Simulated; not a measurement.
Theory: DFT PBE, scalar-relativistic, plane waves, PAW. Cutoff 420 eV, Γ-centred meshes of about 0.25 Å⁻¹ or finer for metals and 0.3 Å⁻¹ for insulators (2π included), Gaussian smearing. No spin polarisation.

Structures of Hf₇Cl, relaxed with PBE:

A.

Space group P4/mmm (No. 123). a = 6.481 Å, b = 6.481 Å, c = 4.235 Å, α = 90.00°, β = 90.00°, γ = 90.00°
| atom | site | symmetry | x | y | z |
| --- | --- | --- | --- | --- | --- |
| Hf | 2e | mmm. | 0.0000 | 0.5000 | 0.5000 |
| Hf | 4j | m.2m | 0.7430 | 0.7430 | 0.0000 |
| Hf | 1d | 4/mmm | 0.5000 | 0.5000 | 0.5000 |
| Cl | 1b | 4/mmm | 0.0000 | 0.0000 | 0.5000 |

B.

Space group P-6m2 (No. 187). a = 3.216 Å, b = 3.216 Å, c = 19.304 Å, α = 90.00°, β = 90.00°, γ = 120.00°
| atom | site | symmetry | x | y | z |
| --- | --- | --- | --- | --- | --- |
| Hf | 2h | 3m. | 0.3333 | 0.6667 | 0.8914 |
| Hf | 2h | 3m. | 0.3333 | 0.6667 | 0.6305 |
| Hf | 1b | -6m2 | 0.0000 | 0.0000 | 0.5000 |
| Hf | 2g | 3m. | 0.0000 | 0.0000 | 0.2365 |
| Cl | 1a | -6m2 | 0.0000 | 0.0000 | 0.0000 |

C.

Space group P-3m1 (No. 164). a = 3.214 Å, b = 3.214 Å, c = 19.543 Å, α = 90.00°, β = 90.00°, γ = 120.00°
```tsv
atom	site	symmetry	x	y	z
Hf	2d	3m.	0.3333	0.6667	0.1135
Hf	2c	3m.	0.0000	0.0000	0.2378
Hf	2d	3m.	0.3333	0.6667	0.3708
Hf	1b	-3m.	0.0000	0.0000	0.5000
Cl	1a	-3m.	0.0000	0.0000	0.0000
```

With PBE the energies per atom relative to A are: B −273 meV, C −243 meV.

Task: Does r2SCAN, as single points on these cells at 500 eV, keep the order?

Result: The order stays B < C < A.

| cell | group | coarse PBE screen (meV/atom, to 10) | PBE, fine mesh (meV/atom) | r2SCAN at the PBE cell (meV/atom) | r2SCAN pressure (GPa) | gap PBE (eV) | gap r2SCAN (eV) |
| --- | --- | --- | --- | --- | --- | --- | --- |
| A | P4/mmm | 0 | 0 | 0 | -1.1 | 0.00 | 0.00 |
| B | P-6m2 | -270 | -273 | -334 | -1.1 | 0.00 | 0.00 |
| C | P-3m1 | -240 | -243 | -298 | -1.1 | 0.00 | 0.00 |

Energies count from A, gaps are read on the mesh, and pressure is positive in compression.

These runs have no spin–orbit coupling, which can matter for Hf. A magnetic state wasn't ruled out in cells without spin, among them P4/mmm, P-6m2, P-3m1. With atoms moved at random, C went lower on a coarse mesh, which no converged run confirmed. With atoms moved at random, B came back. A had no clear such test and can be a saddle point.

Wall times, where recorded: r2SCAN single point (3 runs, 8 atoms), 31 to 46 s each on one thread; PBE cell relaxation (3 runs, 8 atoms), 74 s to 2.1 min each on one thread; PBE phonon run, 6.3 min on 3 threads. They ran on AMD EPYC 9R45 (Zen 5). Launch command of the longest: `dft run input.yaml --threads 3 --pin off --max-ram 7680MiB --backend cpu --events-out ev --progress --plain --runs-dir out`. The times give a sense of scale, and aren't a controlled comparison. The hosts were shared, and the program was a development build.
